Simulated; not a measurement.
Method: DFT PBE, scalar-relativistic, plane waves, PAW. Settings: cutoff 420 eV, Γ-centred meshes spaced at most about 0.3 Å⁻¹, and about 0.25 Å⁻¹ or finer for metals (2π included), Gaussian smearing. No spin polarisation.

Each guess is relaxed in cell and atoms at zero pressure, on a coarse mesh first where it starts far from rest and then on a converged one. The steps can't lower the symmetry of the start, but it can rise. Energies are static (0 K, no zero-point motion).

Two unrelaxed guesses for Ge2SbO3:

A.

```
Ge Sb O
1.0
     2.61364   -4.37098    0.00000
     2.61364    4.37098    0.00000
     0.00000    0.00000    4.08677
Ge Sb O
2 1 3
Direct
  0.00000 0.50000 0.50000
  0.50000 0.00000 0.50000
  0.50000 0.50000 0.00000
  0.16107 0.83893 0.00000
  0.83893 0.16107 0.00000
  0.00000 0.00000 0.50000
```

B.

```
Ge Sb O
1.0
     5.09118    0.00000    0.00000
     0.00000    5.09118    0.00000
     0.00000    0.00000    4.11773
Ge Sb O
2 1 3
Direct
  0.00000 0.00000 0.50000
  0.50000 0.50000 0.50000
  0.00000 0.00000 0.00000
  0.50000 0.50000 0.00000
  0.00000 0.50000 0.50000
  0.50000 0.00000 0.50000
```

**Question.** Do they relax into the same structure? If not, which is lower?

**Answer.** No. B ends lower, by 72 meV/atom. A: Cmmm at 15.6 Å³/atom → Cmmm at 16.6 Å³/atom; B: P4/mmm at 17.8 Å³/atom → P4/mmm at 15.9 Å³/atom. The shortest distance is 2.26 Å (Sb–O) in the end of A and 2.09 Å (Ge–O) in the end of B. The end of A holds Ge–Ge chains (shortest 2.30 Å); in the end of B the shortest Ge–Ge distance is 2.96 Å. End of A. Conventional cell: a = 4.609 Å, b = 13.455 Å, c = 3.209 Å. Around Ge lie 4 O at 2.26 Å and 2 Ge at 2.30 Å; around Sb lie 2 O at 2.26 Å and 4 O at 2.81 Å; O on a site of symmetry m2m has 1 Sb at 2.26 Å and 4 Ge at 2.26 Å; 1 more site not described. End of B. Conventional cell: a = 4.183 Å, c = 5.455 Å. Ge on its first site has 4 O at 2.09 Å and 2 Sb at 2.73 Å; Sb is surrounded by 2 Ge at 2.73 Å, 4 O at 2.96 Å and 8 O at 3.44 Å; around O on a site of symmetry 4/mmm lie 2 Ge at 2.73 Å, 4 Sb at 2.96 Å and 8 O at 3.44 Å (long contacts); 2 more sites not described.

Ends held by symmetry can be saddle points. Neither end is the lowest form computed: that has space group R-3m (No. 166) and lies 0.47 eV/atom below the better end. Spin–orbit coupling, which can matter for Sb, is left out. In P4/mmm, Cmmm an odd number of electrons in the primitive cell allows no gap without spin; a larger cell or a magnetic state could open one. Some structure types and database cells were kept out of the candidates from the start, so a known form may be missing.
